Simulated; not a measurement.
The calculation used DFT PBE, scalar-relativistic, plane waves, PAW. Settings: cutoff 420 eV, Γ-centred meshes spaced at most about 0.3 Å⁻¹ (2π included), Gaussian smearing. No spin polarisation in the final relaxations.

All energies are static (0 K, no zero-point motion).

Two relaxed structures of CaC2:

1.

Space group P2_1 (No. 4). a = 3.670 Å, b = 6.895 Å, c = 3.905 Å, α = 90.00°, β = 96.17°, γ = 90.00°
| atom | site | symmetry | x | y | z |
| --- | --- | --- | --- | --- | --- |
| Ca | 2a | 1 | 0.0675 | 0.5026 | 0.2178 |
| C | 2a | 1 | 0.4277 | 0.2815 | 0.8136 |
| C | 2a | 1 | 0.3574 | 0.8826 | 0.3439 |

2.

Space group P-6m2 (No. 187). a = 3.707 Å, b = 3.707 Å, c = 4.359 Å, α = 90.00°, β = 90.00°, γ = 120.00°
```tsv
atom	site	symmetry	x	y	z
Ca	1a	-6m2	0.0000	0.0000	0.0000
C	2i	3m.	0.6667	0.3333	0.6435
```

Question: Which is lower in energy, and by how much?

Answer: Cell 1 is lower, by 130 meV/atom. Cell 1 has space group P2_1 (No. 4), 16.4 Å³/atom and a gap of 2.55 eV on its mesh; cell 2 has space group P-6m2 (No. 187), 17.3 Å³/atom and a gap of 2.11 eV. Counting C atoms around Ca (those within 1.25 times the shortest such distance or 1.15 times the sum of covalent radii), cell 1 has Ca 9 and cell 2 has Ca 6. Cell 1 and cell 2 both hold C–C pairs. The denser one is the lower, and pressure would at first widen the difference. Even the lower one lies +0.12 eV/atom against the reference forms of the elements (uncorrected), so neither is stable at this level. In cell 1, Ca is surrounded by 9 C at 2.57–3.09 Å and 1 C at 3.31 Å; around C on its first site lie 1 C at 1.26 Å, 3 Ca at 2.64–2.68 Å, 1 C at 2.96 Å and 2 Ca at 2.97–3.09 Å; C on its second site is surrounded by 1 C at 1.26 Å, 4 Ca at 2.57–2.85 Å, 1 C at 2.96 Å, 2 C at 3.30–3.37 Å, 1 Ca at 3.31 Å and 1 C at 3.47 Å. In cell 2, around Ca lie 6 C at 2.65 Å; around C lie 1 C at 1.25 Å and 3 Ca at 2.65 Å. Both come from invented guesses. The part of the Crystallography Open Database at hand lists CaC2 in space groups No. 2, 224; no cell shown has one of them.

Kohn–Sham gaps at this level usually fall short of measured ones. Cells relaxed within their symmetry can be saddle points. The P2_1 cell of CaC2 came from shaking the P-6m2 one.

Run times: of two of the runs behind this (PBE cell relaxation; inputs of 3 to 6 atoms), the shorter needed 18 s of wall time and the longer 54 s, on one thread of Arm Neoverse V2. Launch command: `dft run input.yaml --threads 1 --pin off --max-ram 2048MiB --backend cpu --events-out ev --progress --plain --runs-dir out`. The hosts were shared, so the times are rough. The program was a development build.
